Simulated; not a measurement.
# Al2O3 with nitrogen replacing O: Gradients and hyperfine constants around a point defect

Defect: nitrogen replacing O, neutral cell, 40 atoms; a supercell of Al2O3 (corundum type, R-3c) built from a diffraction structure from the COD, with the ions relaxed around the defect (PBE).

Space group C2 (No. 5); a = 10.2604, b = 9.5210, c = 6.9987 Å, β = 95.85°.

| site | Wyckoff | site symmetry | x | y | z |
| --- | --- | --- | --- | --- | --- |
| Al1 | 4c | 1 | 0.3523 | 0.0001 | 0.3976 |
| Al2 | 4c | 1 | 0.8523 | 0.9997 | 0.3988 |
| Al3 | 4c | 1 | 0.6043 | 0.2520 | 0.9047 |
| Al4 | 4c | 1 | 0.6006 | 0.7502 | 0.8967 |
| Al9 | 4c | 1 | 0.6511 | 0.9972 | 0.1023 |
| Al10 | 4c | 1 | 0.1477 | 0.0026 | 0.1032 |
| Al11 | 4c | 1 | 0.3976 | 0.7498 | 0.6011 |
| Al12 | 4c | 1 | 0.3984 | 0.2503 | 0.6048 |
| N | 2a | 2 | 0.5000 | 0.0932 | 0.0000 |
| O18 | 2a | 2 | 0.5000 | 0.5969 | 0.0000 |
| O19 | 4c | 1 | 0.2493 | 0.8462 | 0.5004 |
| O21 | 4c | 1 | 0.6736 | 0.0767 | 0.3478 |
| O22 | 4c | 1 | 0.1739 | 0.0769 | 0.3479 |
| O23 | 4c | 1 | 0.4227 | 0.8249 | 0.8456 |
| O24 | 4c | 1 | 0.4230 | 0.3302 | 0.8458 |
| O29 | 2b | 2 | 0.5000 | 0.9032 | 0.5000 |
| O30 | 2b | 2 | 0.5000 | 0.4021 | 0.5000 |
| O31 | 4c | 1 | 0.7529 | 0.1540 | 0.0003 |
| O33 | 4c | 1 | 0.3255 | 0.9224 | 0.1543 |
| O34 | 4c | 1 | 0.8267 | 0.9239 | 0.1537 |
| O35 | 4c | 1 | 0.5749 | 0.1722 | 0.6586 |
| O36 | 4c | 1 | 0.5763 | 0.6729 | 0.6526 |

One atom of each set is listed; the run and its k-mesh use a cell of 40 atoms with edges of 7.00, 7.00, 7.00 Å.

Computed with an electronic-structure code: DFT, r2SCAN, plane waves and PAW, scalar-relativistic, collinear spin, 500 eV cutoff, Γ-centred 3×3×3 k-points, Fermi–Dirac smearing 0.01 eV. Start moments as typed (μB): 1 on each N, none on the rest.

V_zz is the principal component of the electric field gradient with the largest magnitude, η = (V_xx − V_yy)/V_zz and C_Q = eQV_zz/h.

Moments used: Q(14N) = 20.44 mb; Q(27Al) = 146.6 mb; Q(17O) = -25.58 mb.

A_iso = (2μ₀/3) g_e μB g_N μN ρ_s(0)/(2S h), the Fermi-contact part, from the all-electron spin density at the nucleus; none is given for heavy atoms that carry spin.

The last gradient column comes from a run on the pure host: its own cell of 10 atoms at the same lattice, r2SCAN, 7×7×7 k-points, ions relaxed with PBE. Small differences can come from the two k-meshes.

(1) List the sites by distance from the defect with their parameters.

Results:

(1) The cell carries 1 unpaired electron (S = 1/2).

| site | atoms alike | distance (Å) | to the next image (Å) | V_zz (10²¹ V/m²) | η | C_Q (MHz) | V_zz (η) in the pure host | m (μB) | A_iso (MHz) |
| --- | --- | --- | --- | --- | --- | --- | --- | --- | --- |
| N | 1 | 0.00 | 7.00 | 11.75 | 0.08 | 5.81 | O -3.86 (0.51) | 0.58 | 31.1 (14N) |
| Al9 | 2 | 1.88 | 5.35 | -1.88 | 0.32 | -6.68 | 0.56 (0.00) | 0.00 | -23.1 (27Al) |
| Al3 | 2 | 2.01 | 5.19 | -0.81 | 0.60 | -2.88 | 0.56 (0.00) | 0.00 | 5.7 (27Al) |
| O24 | 2 | 2.59 | 5.22 | -3.63 | 0.58 | 2.24 | -3.86 (0.51) | 0.00 | 0.5 (17O) |
| O31 | 2 | 2.66 | 4.89 | -3.72 | 0.32 | 2.30 | -3.86 (0.51) | 0.00 | 1.1 (17O) |
| O35 | 2 | 2.69 | 4.66 | -4.04 | 0.53 | 2.50 | -3.86 (0.51) | 0.04 | -15.0 (17O) |
| Al2 | 2 | 4.43 | 5.09 | 0.54 | 0.18 | 1.92 | 0.56 (0.00) | 0.00 | 0.0 (27Al) |
| O36 | 2 | 4.79 | 4.82 | -3.75 | 0.55 | 2.32 | -3.86 (0.51) | 0.00 | 0.1 (17O) |

The nearest sites are listed, then the nearest (where missing) and the farthest of each element: 8 of 22 sites, with |V_zz| up to 4.16 on the others.

Against the pure host, among the host's own atoms, the gradient tensor moves most on Al9 at 1.88 Å, by 1.79 along its most changed direction (V_zz from 0.56 to -1.88, now along another axis); on O36, the farthest listed (4.79 Å), it moves by 0.19. On Al9 and Al3 the largest value lies along another axis than in the host, so the two V_zz can't be compared directly.

The impurity has 4 Al at 1.88–2.01 Å; also 2 Al at 3.22 Å.

The defect repeats with the cell of 40 atoms, so it feels its images. O36 lies about as near to a second image as to the first, so V_zz and η there (zeros too) aren't those beside a lone defect. The relaxation keeps the site symmetry 2 of the start, so the impurity can move only along its axis; a start off the site could end lower. The program didn't check the stability of this electronic state in full, so a lower one may lie near. With these PAW files V_zz is typically within 2 to 3 % of all-electron values, but misses above 10 % occur on Al. At these positions the forces reach 0.2 eV/Å with r2SCAN. Semilocal functionals spread defect spins too far and underestimate core polarisation.

Time and hardware: of two timed runs behind this (inputs of 10 to 40 atoms), the shorter needed 48 s of wall time and the longer 1.8 min, on 1 to 4 threads of Arm Neoverse N1 or Arm Neoverse V2. Launch command of the longer: `dft run input.yaml --threads 4 --pin off --max-ram 8192MiB --backend cpu --events-out ev --progress --plain --runs-dir out`. The machines were shared with other jobs. The program was a development build.
